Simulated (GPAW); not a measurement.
# Nb (Pm-3m) in GPAW: notebook, part 2 of 2

GPAW 26.7.0. The steps go on from the part before.

**3. Relaxation of cell and atoms, revPBE**

The input, run.py:

```python
from ase.filters import FrechetCellFilter
from ase.io import read, write
from ase.optimize import BFGS
from gpaw import GPAW, PW

atoms = read('POSCAR')

calc = GPAW(mode=PW(600),
            xc='revPBE',
            kpts={'size': (8, 8, 8), 'gamma': True},
            occupations={'name': 'fermi-dirac', 'width': 0.05},
            nbands=15,
            convergence={'density': 1e-05, 'energy': 1e-05},
            maxiter=150,
            txt='gpaw.txt')
atoms.calc = calc
opt = BFGS(FrechetCellFilter(atoms), trajectory='relax.traj', logfile='-')
done = opt.run(fmax=0.02, steps=60)
calc.write('gs.gpw')
write('result.traj', atoms)
print('Converged:', done)
print('Cell:', atoms.cell.cellpar().round(4))
print('Volume:', round(atoms.get_volume(), 4))
print(atoms.get_scaled_positions().round(5))
```

The input, POSCAR:

```
Nb
1.0
    2.7196400000      0.0000000000      0.0000000000
    0.0000000000      2.7196400000      0.0000000000
    0.0000000000      0.0000000000      2.7196400000
Nb
1
Direct
    0.5000000000      0.5000000000      0.5000000000
```

Potentials or basis: the program's PAW data sets (release 1.2.1) made for this functional, pw.

Started as:

```
$ OMP_NUM_THREADS=1 python run.py
```

gpaw.txt:

```text
__  _  _
 | _ |_)|_||  |
 |__||  | ||/\| - 26.7.0

Input parameters:
  mode=PW(ecut=600.0),
  convergence={'density': 1e-05, 'energy': 1e-05},
  kpts=MonkhorstPack(size=(8, 8, 8), gamma=True),
  maxiter=150,
  nbands=15,
  occupations=Occupations(name='fermi-dirac', width=0.05),
  xc=XC(name='revPBE')

Diagonalizing LCAO Hamiltonian
Converting LCAO to pw mode
   .------.
  /|      |
 * |      |
 | .-Nb---.
 |/      /
 *------*

Atoms  # Å, Bohr magnetons
|   | symbol |        x |        y |        z |    initial magnetic moments |
|---|--------|----------|----------|----------|-----------------------------|
| 0 |     Nb | 1.359820 | 1.359820 | 1.359820 | ( 0.0000,  0.0000,  0.0000) |

Unit cell  # Å
| periodic |        x |        y |        z |  lengths |    angles |
|----------|----------|----------|----------|----------|-----------|
|      yes | 2.719640 | 0.000000 | 0.000000 | 2.719640 | 90.000000 |
|      yes | 0.000000 | 2.719640 | 0.000000 | 2.719640 | 90.000000 |
|      yes | 0.000000 | 0.000000 | 2.719640 | 2.719640 | 90.000000 |

Number of symmetries: 48
Symmetry operations  # r_c * U_cc + t_c -> r_c
|    | kind |            matrix            |
|----|------|------------------------------|
|  0 |  E   |  1, 0, 0,  0, 1, 0,  0, 0, 1 |
|  1 |  σ   |  1, 0, 0,  0, 1, 0,  0, 0,-1 |
|  2 |  σ   |  1, 0, 0,  0, 0, 1,  0, 1, 0 |
|  3 |  C4  |  1, 0, 0,  0, 0, 1,  0,-1, 0 |
|  4 |  C4  |  1, 0, 0,  0, 0,-1,  0, 1, 0 |
|  5 |  σ   |  1, 0, 0,  0, 0,-1,  0,-1, 0 |
|  6 |  σ   |  1, 0, 0,  0,-1, 0,  0, 0, 1 |
|  7 |  C2  |  1, 0, 0,  0,-1, 0,  0, 0,-1 |
|  8 |  σ   |  0, 1, 0,  1, 0, 0,  0, 0, 1 |
|  9 |  C2  |  0, 1, 0,  1, 0, 0,  0, 0,-1 |
| 10 |  C3  |  0, 1, 0,  0, 0, 1,  1, 0, 0 |
| 11 |  S6  |  0, 1, 0,  0, 0, 1, -1, 0, 0 |
| 12 |  S6  |  0, 1, 0,  0, 0,-1,  1, 0, 0 |
| 13 |  C3  |  0, 1, 0,  0, 0,-1, -1, 0, 0 |
| 14 |  C4  |  0, 1, 0, -1, 0, 0,  0, 0, 1 |
| 15 |  S4  |  0, 1, 0, -1, 0, 0,  0, 0,-1 |
| 16 |  C3  |  0, 0, 1,  1, 0, 0,  0, 1, 0 |
[... 17 lines left out ...]
| 34 |  S6  |  0,-1, 0,  0, 0, 1,  1, 0, 0 |
| 35 |  C3  |  0,-1, 0,  0, 0, 1, -1, 0, 0 |
| 36 |  C3  |  0,-1, 0,  0, 0,-1,  1, 0, 0 |
| 37 |  S6  |  0,-1, 0,  0, 0,-1, -1, 0, 0 |
| 38 |  σ   |  0,-1, 0, -1, 0, 0,  0, 0, 1 |
| 39 |  C2  |  0,-1, 0, -1, 0, 0,  0, 0,-1 |
| 40 |  σ   | -1, 0, 0,  0, 1, 0,  0, 0, 1 |
| 41 |  C2  | -1, 0, 0,  0, 1, 0,  0, 0,-1 |
| 42 |  C2  | -1, 0, 0,  0, 0, 1,  0, 1, 0 |
| 43 |  S4  | -1, 0, 0,  0, 0, 1,  0,-1, 0 |
| 44 |  S4  | -1, 0, 0,  0, 0,-1,  0, 1, 0 |
| 45 |  C2  | -1, 0, 0,  0, 0,-1,  0,-1, 0 |
| 46 |  C2  | -1, 0, 0,  0,-1, 0,  0, 0, 1 |
| 47 |  i   | -1, 0, 0,  0,-1, 0,  0, 0,-1 |

BZ-sampling:
  Number of BZ points: 512
[... 301 lines left out ...]
      core: 1.51  # [Å]
    projectors
    | kind |    occ | energy [eV] | rcut [Å] |
    |------|--------|-------------|----------|
    |   4s |  2.000 |     -58.314 |    1.323 |
    |   5s |  1.000 |      -3.903 |    1.323 |
    |   4p |  6.000 |     -34.488 |    1.323 |
    |   5p |  0.000 |      -1.077 |    1.323 |
    |   4d |  4.000 |      -2.990 |    1.244 |
    |    d |        |      24.221 |    1.244 |

    Using partial waves for Nb as LCAO basis

Reference energy: -103911.464565  # eV

eigensolver:
  PPCG
  Converge bands: occupied
  niter=2

density mixing:
  MSR1-Mixer
  Pratt-step length: 0.05
  Maximum mixing coefficient: 0.75
  Old densities: 10
  SVD Regularization: 0.005
  Good broyden scale: 1.0
  Trust region scale: 1.0
  Backstep threshold: 4.0
  History deletion threshold: 6.0
  Fourier metric: weight=20.0, sigma=0.015

occupation numbers:
  Fermi-Dirac:
    width: 0.0500  # eV

poisson solver:
  ecut: 4800.0  # eV

xc functional:
  name: revPBE with 2 nearest neighbor stencil

convergence criteria:
- Maximum integral of absolute [dens]ity change: 1e-05 electrons / valence electron
- Maximum [total energy] change in last 3 cyles: 1e-05 eV / valence electron
- Maximum integral of absolute [eigenst]ate change: 4e-08 eV^2 / valence electron
maximum number of iterations: 150

SCF iterations
|iter     | |      energy | eigst |  dens |
|---------|-|-------------|-------|-------|
|iter:   1| |   -9.007951 | -3.86 |       |
|iter:   2| |   -9.007942 | -6.58 | -3.17 |
|iter:   3| |   -9.007902c| -5.70 | -3.22 |
|iter:   4| |   -9.007904c| -7.50c| -4.13 |
|iter:   5| |   -9.007905c| -8.17c| -4.37 |
|iter:   6| |   -9.007905c| -9.58c| -5.52c|

Converged in 6 steps
Energy contributions relative to reference atoms: (reference = -103911.464565)

Energy contributions:
  Kinetic:          -2.290755
  Coulomb:          -1.584774
  Zero:             -0.054350
  External:          0.000000
  Xc:               -5.072962
  Entropy:          -0.010128
  Spinorbit:         0.000000
  ----------------------------
  Free energy:      -9.012969
  Extrapolated:     -9.007905

dipole moment: (0.000000, 0.000000, 0.000000)  # |e|*Ang

Fermi level: 10.110
Eigenvalues  # (at kpt = [0.000, 0.000, 0.000])
| band index |      eig [eV] | occ [0-2] |
|------------|---------------|-----------|
|          0 |       -44.686 |     2.000 |
|          1 |       -20.032 |     2.000 |
|          2 |       -20.032 |     2.000 |
|          3 |       -20.032 |     2.000 |
|          4 |         4.462 |     2.000 |
|          5 |         7.244 |     2.000 |
|          6 |         7.244 |     2.000 |
|          7 |        15.071 |     0.000 |
|          8 |        15.071 |     0.000 |
|          9 |        15.071 |     0.000 |
|         10 |        24.740 |     0.000 |
|         11 |        24.740 |     0.000 |
|         12 |        24.740 |     0.000 |
|         13 |        31.140 |     0.000 |
|         14 |        31.966 |     0.000 |

No gap
No difference between direct/indirect transitions

Stress tensor  # eV/Ang^3
|         x |         y |        z |
|-----------|-----------|----------|
|  0.000419 | -0.000000 | 0.000000 |
| -0.000000 |  0.000419 | 0.000000 |
|  0.000000 |  0.000000 | 0.000419 |

Forces  # eV/Ang
|       x |       y |       z |
|---------|---------|---------|
| 0.00000 | 0.00000 | 0.00000 |  # Nb   0

# Writing to gs.gpw (mode='')
```

It took 9.3 s on 1 thread of Arm Neoverse V1, shared host; peak memory 0.14 GiB.

What came out:

```yaml
Free_energy: -9.0130 eV
Relaxed_volume: 20.09 Å³/atom
Relaxed_cell: a = 2.719 Å, b = 2.719 Å, c = 2.719 Å, α = 90.00°, β = 90.00°, γ = 90.00°
Space_group_after_relaxing_to_0.05_Å: Pm-3m (No. 221)
Energy_gained_by_relaxing: 0.0 meV/atom
Ionic_steps: 2
Pressure_after_relaxing: -0.1 GPa
Band_gap_on_the_k_mesh: none (metal or under the smearing width)
```

Final structure:
```cif
data_structure
_symmetry_space_group_name_H-M 'P 1'
_symmetry_Int_Tables_number 1
_cell_length_a 2.7186
_cell_length_b 2.7186
_cell_length_c 2.7186
_cell_angle_alpha 90.000
_cell_angle_beta 90.000
_cell_angle_gamma 90.000
_cell_volume 20.09
loop_
_atom_site_label
_atom_site_type_symbol
_atom_site_fract_x
_atom_site_fract_y
_atom_site_fract_z
_atom_site_occupancy
Nb1 Nb 0.50000 0.50000 0.50000 1
```

Caveat: the real-space grid changes only in steps as the cell moves.

**4. Relaxation of cell and atoms, PW91**

Edit run.py of step 3 so:

```diff
@@ -3,3 +3,5 @@
 from ase.optimize import BFGS
-from gpaw import GPAW, PW
+from gpaw import GPAW, PW, setup_paths
+
+setup_paths.insert(0, '.')
 
@@ -8,3 +10,3 @@
 calc = GPAW(mode=PW(600),
-            xc='revPBE',
+            xc='GGA_X_PW91+GGA_C_PW91',
             kpts={'size': (8, 8, 8), 'gamma': True},
```

POSCAR is that of step 3.

Potentials or basis: PAW data sets generated in the run's folder for this functional, pw.

Started as:

```
$ gpaw-setup -f GGA_X_PW91+GGA_C_PW91 Nb
$ OMP_NUM_THREADS=1 python run.py
```

It took 16 s on 1 thread of Arm Neoverse V1, shared host; peak memory 0.14 GiB.

It converged, with:

| Item | Value |
| --- | --- |
| Free energy | -9.4390 eV |
| Relaxed volume | 19.78 Å³/atom |
| Relaxed cell | a = 2.705 Å, b = 2.705 Å, c = 2.705 Å, α = 90.00°, β = 90.00°, γ = 90.00° |
| Space group after relaxing (to 0.05 Å) | Pm-3m (No. 221) |
| Energy gained by relaxing | 2.3 meV/atom |
| Ionic steps | 3 |
| Pressure after relaxing | 0.0 GPa |
| Band gap on the k mesh | none (metal or under the smearing width) |

Step by step:
```csv
step,energy change (eV),largest force (eV/Å),pressure (GPa),volume (Å³)
1,0.0000,0.0000,-2.17,20.12
2,-0.0021,0.0000,-0.65,19.88
3,-0.0023,0.0000,0.01,19.78
```

Final structure:
```cif
data_structure
_symmetry_space_group_name_H-M 'P 1'
_symmetry_Int_Tables_number 1
_cell_length_a 2.7046
_cell_length_b 2.7046
_cell_length_c 2.7046
_cell_angle_alpha 90.000
_cell_angle_beta 90.000
_cell_angle_gamma 90.000
_cell_volume 19.78
loop_
_atom_site_label
_atom_site_type_symbol
_atom_site_fract_x
_atom_site_fract_y
_atom_site_fract_z
_atom_site_occupancy
Nb1 Nb 0.50000 0.50000 0.50000 1
```

Levels at points of the mesh, in eV from the Fermi level:
```
           k point  band 4  band 5  band 6  band 7  band 8  band 9  band 10  band 11
(0.00, 0.00, 0.00)  -30.10   -5.67   -2.93   -2.93    5.05    5.05     5.05    14.76
(0.50, 0.00, 0.00)  -29.96   -2.60   -2.04    0.49    1.75    1.75     5.39     9.74
(0.50, 0.50, 0.00)  -29.83   -4.22   -1.15    2.44    2.44    5.77     5.77     7.28
(0.50, 0.50, 0.50)  -31.17   -2.63   -2.63   -2.63    7.40    7.51     7.51    12.38
```

Caveat: the real-space grid changes only in steps as the cell moves.

**5. Relaxation of cell and atoms, r2SCAN**

Edit run.py of step 4 so:

```diff
@@ -3,5 +3,3 @@
 from ase.optimize import BFGS
-from gpaw import GPAW, PW, setup_paths
-
-setup_paths.insert(0, '.')
+from gpaw import GPAW, PW
 
@@ -10,3 +8,3 @@
 calc = GPAW(mode=PW(600),
-            xc='GGA_X_PW91+GGA_C_PW91',
+            xc='MGGA_X_R2SCAN+MGGA_C_R2SCAN',
             kpts={'size': (8, 8, 8), 'gamma': True},
```

POSCAR is that of step 4.

Potentials or basis: GPAW PAW data sets (gpaw-data 1.2.1), pw.

Started as:

```
$ OMP_NUM_THREADS=1 python run.py
```

gpaw.txt:

```text
__  _  _
 | _ |_)|_||  |
 |__||  | ||/\| - 26.7.0

Input parameters:
  mode=PW(ecut=600.0),
  convergence={'density': 1e-05, 'energy': 1e-05},
  kpts=MonkhorstPack(size=(8, 8, 8), gamma=True),
  maxiter=150,
  nbands=15,
  occupations=Occupations(name='fermi-dirac', width=0.05),
  xc=XC(name='MGGA_X_R2SCAN+MGGA_C_R2SCAN')

Diagonalizing LCAO Hamiltonian
Converting LCAO to pw mode
   .------.
  /|      |
 * |      |
 | .-Nb---.
 |/      /
 *------*

Atoms  # Å, Bohr magnetons
|   | symbol |        x |        y |        z |    initial magnetic moments |
|---|--------|----------|----------|----------|-----------------------------|
| 0 |     Nb | 1.359820 | 1.359820 | 1.359820 | ( 0.0000,  0.0000,  0.0000) |

Unit cell  # Å
| periodic |        x |        y |        z |  lengths |    angles |
|----------|----------|----------|----------|----------|-----------|
|      yes | 2.719640 | 0.000000 | 0.000000 | 2.719640 | 90.000000 |
|      yes | 0.000000 | 2.719640 | 0.000000 | 2.719640 | 90.000000 |
|      yes | 0.000000 | 0.000000 | 2.719640 | 2.719640 | 90.000000 |

Number of symmetries: 48
Symmetry operations  # r_c * U_cc + t_c -> r_c
|    | kind |            matrix            |
|----|------|------------------------------|
|  0 |  E   |  1, 0, 0,  0, 1, 0,  0, 0, 1 |
|  1 |  σ   |  1, 0, 0,  0, 1, 0,  0, 0,-1 |
|  2 |  σ   |  1, 0, 0,  0, 0, 1,  0, 1, 0 |
|  3 |  C4  |  1, 0, 0,  0, 0, 1,  0,-1, 0 |
[... 243 lines left out ...]
|  5 |  σ   |  1, 0, 0,  0, 0,-1,  0,-1, 0 |
|  6 |  σ   |  1, 0, 0,  0,-1, 0,  0, 0, 1 |
|  7 |  C2  |  1, 0, 0,  0,-1, 0,  0, 0,-1 |
|  8 |  σ   |  0, 1, 0,  1, 0, 0,  0, 0, 1 |
[... 201 lines left out ...]
No gap
No difference between direct/indirect transitions

Stress tensor  # eV/Ang^3
|         x |         y |        z |
|-----------|-----------|----------|
|  0.006295 | -0.000000 | 0.000000 |
| -0.000000 |  0.006295 | 0.000000 |
|  0.000000 |  0.000000 | 0.006295 |

Forces  # eV/Ang
|        x |       y |       z |
|----------|---------|---------|
| -0.00000 | 0.00000 | 0.00000 |  # Nb   0

Interpolating wave functions to new cell

       Nb

Atoms  # Å, Bohr magnetons
|   | symbol |        x |        y |        z |    initial magnetic moments |
|---|--------|----------|----------|----------|-----------------------------|
| 0 |     Nb | 1.348039 | 1.348039 | 1.348039 | ( 0.0000,  0.0000,  0.0000) |

Unit cell  # Å
| periodic |         x |         y |        z |  lengths |    angles |
|----------|-----------|-----------|----------|----------|-----------|
|      yes |  2.696077 |  0.000000 | 0.000000 | 2.696077 | 90.000000 |
|      yes |  0.000000 |  2.696077 | 0.000000 | 2.696077 | 90.000000 |
|      yes | -0.000000 | -0.000000 | 2.696077 | 2.696077 | 90.000000 |

Number of symmetries: 48
Symmetry operations  # r_c * U_cc + t_c -> r_c
|    | kind |            matrix            |
|----|------|------------------------------|
|  0 |  E   |  1, 0, 0,  0, 1, 0,  0, 0, 1 |
|  1 |  σ   |  1, 0, 0,  0, 1, 0,  0, 0,-1 |
|  2 |  σ   |  1, 0, 0,  0, 0, 1,  0, 1, 0 |
|  3 |  C4  |  1, 0, 0,  0, 0, 1,  0,-1, 0 |
|  4 |  C4  |  1, 0, 0,  0, 0,-1,  0, 1, 0 |
|  5 |  σ   |  1, 0, 0,  0, 0,-1,  0,-1, 0 |
|  6 |  σ   |  1, 0, 0,  0,-1, 0,  0, 0, 1 |
|  7 |  C2  |  1, 0, 0,  0,-1, 0,  0, 0,-1 |
|  8 |  σ   |  0, 1, 0,  1, 0, 0,  0, 0, 1 |
[... 201 lines left out ...]
No gap
No difference between direct/indirect transitions

Stress tensor  # eV/Ang^3
|         x |         y |         z |
|-----------|-----------|-----------|
| -0.000167 | -0.000000 |  0.000000 |
| -0.000000 | -0.000167 |  0.000000 |
|  0.000000 |  0.000000 | -0.000167 |

Forces  # eV/Ang
|       x |       y |       z |
|---------|---------|---------|
| 0.00000 | 0.00000 | 0.00000 |  # Nb   0

# Writing to gs.gpw (mode='')
```

Wall time 49 s (1 thread of Arm Neoverse V1, shared host); peak memory 0.41 GiB.

What came out:

```
Free energy                            : -20.8184 eV
Relaxed volume                         : 19.60 Å³/atom
Relaxed cell                           : a = 2.696 Å, b = 2.696 Å, c = 2.696 Å, α = 90.00°, β = 90.00°, γ = 90.00°
Space group after relaxing (to 0.05 Å) : Pm-3m (No. 221)
Energy gained by relaxing              : 5.5 meV/atom
Ionic steps                            : 3
Pressure after relaxing                : 0.0 GPa
Band gap on the k mesh                 : none (metal or under the smearing width)
```

The path:
```tsv
step	energy change (eV)	largest force (eV/Å)	pressure (GPa)	volume (Å³)
1	0.0000	0.0000	-3.47	20.12
2	-0.0051	0.0000	-1.01	19.74
3	-0.0055	0.0000	0.03	19.60
```

Final structure:
```yaml
crystal:
  lattice:
    - [2.69608, 0.00000, 0.00000]
    - [0.00000, 2.69608, 0.00000]
    - [0.00000, 0.00000, 2.69608]
  atoms:
    - { symbol: Nb, position: [0.50000, 0.50000, 0.50000] }
```

Caveat: the real-space grid changes only in steps as the cell moves; the PAW data sets were made with another functional, which shifts forces and pressure a little.

**6. Overview**

```tsv
level	potentials or basis	eigensolver	gap on the mesh (eV)	pressure (GPa)	relaxed volume (Å³/atom)
TPSS	GPAW PAW data sets (gpaw-data 1.2.1), pw	davidson	none	0.0	19.46
revPBE	the program's PAW data sets (release 1.2.1) made for this functional, pw	-	none	-0.1	20.09
PW91	PAW data sets generated in the run's folder for this functional, pw	-	none	0.0	19.78
r2SCAN	GPAW PAW data sets (gpaw-data 1.2.1), pw	-	none	0.0	19.60
```

Alike in all rows: task relaxation of cell and atoms; no spin polarisation; cell relaxed; k mesh 8 × 8 × 8; cutoff (eV) 600; smearing fermi-dirac 0.05 eV.

Caveats: the real-space grid changes only in steps as the cell moves; the PAW data sets were made with another functional, which shifts forces and pressure a little (some runs).

Absolute energies hang on the potentials; compare differences alone.
